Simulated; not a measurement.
Crystal: TiAs.

```
Ti As
1.0
     3.58633    0.00000    0.00000
     0.00000    3.58633    0.00000
     0.00000    0.00000    2.80932
Ti As
1 1
Direct
  0.00000 0.00000 0.00000
  0.50000 0.50000 0.00000
```

The cell was built by a generator and needn't be a form met in nature.

* Program: an electronic-structure code
* Task: relaxation of cell and atoms
* Functional: LDA
* Potentials or basis: built-in PAW
* Cutoff: 420 eV (not typed: the program's choice for these potentials)
* k mesh: 8 × 8 × 9
* Occupations: fermi-dirac, width 0.05 eV
* Spin: no spin polarisation

At the start: volume 18.07 Å³/atom.

Where does the relaxation end?

It ends after 5 steps and the volume is 17.73 Å³/atom (-1.9 %); space group P4/mmm (No. 123, to 0.05 Å).

The path:
```csv
step,energy change (eV),largest force (eV/Å),volume (Å³)
1,0.0000,0.0000,36.13
2,-0.0100,0.0000,35.34
3,-0.0101,0.0000,35.47
4,-0.0101,0.0000,35.45
5,-0.0100,0.0000,35.45
```

Final structure:
```yaml
crystal:
  lattice:
    - [3.54741, 0.00000, 0.00000]
    - [0.00000, 3.54741, 0.00000]
    - [0.00000, 0.00000, 2.81708]
  atoms:
    - { symbol: Ti, position: [0.00000, 0.00000, 0.00000] }
    - { symbol: As, position: [0.50000, 0.50000, 0.00000] }
```

Caveat: the plane-wave basis is chosen anew once the cell has moved, so the energies of steps on either side of that aren't comparable; the PAW data sets come from PBE, with cores solved anew for the run's functional, which leaves a small shift of forces and pressure.

Timing: the LDA cell relaxation behind this (2 atoms in its input) needed 12 s of wall time on 2 threads of Intel Xeon Platinum 8259CL (Skylake/Cascade Lake), with a peak memory of 0.43 GiB. The command was `dft run input.yaml --threads 2 --pin off --max-ram 5632MiB --backend cpu --events-out ev --progress --plain --runs-dir out`. The host was shared, and the program was a development build.
